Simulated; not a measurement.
# Cd5Te3Se2 and its competing phases

All numbers below come from DFT PBE, scalar-relativistic, plane waves, PAW. All cells share a 420 eV cutoff and Γ-centred k meshes spaced at most about 0.3 Å⁻¹ (2π included). No spin polarisation.

Formation energies are uncorrected and refer to the elements' standard structures at the same level.

These are static total energies at zero pressure. These runs have no spin–orbit coupling, which can matter for Te. The reference forms of Se and Te are held partly by dispersion forces, which this level lacks.

The competitors are the elements and 10 reference phases of this chemical system (from databases or known types, among them Cd2TeSe, Cd4Te3Se, Cd4TeSe3, CdSe, CdSe2, CdTe, CdTe2, Te3Se), relaxed at the same level; other known phases may be missing.

The candidate was reached from: Te and Se ordered on zinc blende sites.

Space group I-4m2 (No. 119). a = 4.567 Å, b = 4.567 Å, c = 32.128 Å, α = 90.00°, β = 90.00°, γ = 90.00°
```csv
atom,site,symmetry,x,y,z
Cd,4e,2mm.,0.5000,0.5000,0.4089
Cd,2b,-4m2,0.5000,0.5000,0.0000
Cd,4e,2mm.,0.5000,0.5000,0.1969
Te,4f,2mm.,0.0000,0.5000,0.1440
Te,2d,-4m2,0.5000,0.0000,0.2500
Se,4f,2mm.,0.5000,0.0000,0.4546
```

Question: Is it stable, and against what?

Answer: Not stable. Its formation energy is -0.522 eV/atom. The lowest competing mixture at this composition is this:

| phase | space group | source | share of atoms | ΔE_f (eV/atom) |
| --- | --- | --- | --- | --- |
| CdSe | F-43m (No. 216) | Materials Project | 0.4000 | -0.633 |
| CdTe | F-43m (No. 216) | COD | 0.6000 | -0.464 |

The mixture lies at -0.532 eV/atom, and the candidate lies 10 meV/atom above it. The candidate matches no cell in the subsets of the Crystallography Open Database and the Materials Project at hand. That margin is within the range where metastable phases are often made. Whether it is a true minimum wasn't tested by phonons.
